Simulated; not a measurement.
```
CELL_PARAMETERS angstrom
4.02698 0.00000 0.00000
0.00000 4.02698 0.00000
0.00000 0.00000 4.02698
ATOMIC_POSITIONS crystal
Cs 0.00000 0.00000 0.00000
Au 0.50000 0.50000 0.50000
```

PBE, hard PAW set made for 700 eV, wave cutoff 700 eV, 4×4×4 mesh, fixed fractional positions. No spin-orbit coupling. The pressure is 4.8 GPa and the gap on the mesh 0.73 eV.

The cell is scaled evenly to 1.128 times its volume. What pressure and gap follow, and what mean bulk modulus do the two pressures imply?

1.9 GPa, gap 0.91 eV; B = −ΔP/Δln V ≈ 25 GPa over this range.

The cell is a model at fixed atoms and needn't be the relaxed known crystal. The mesh is coarse, so these values aren't converged.
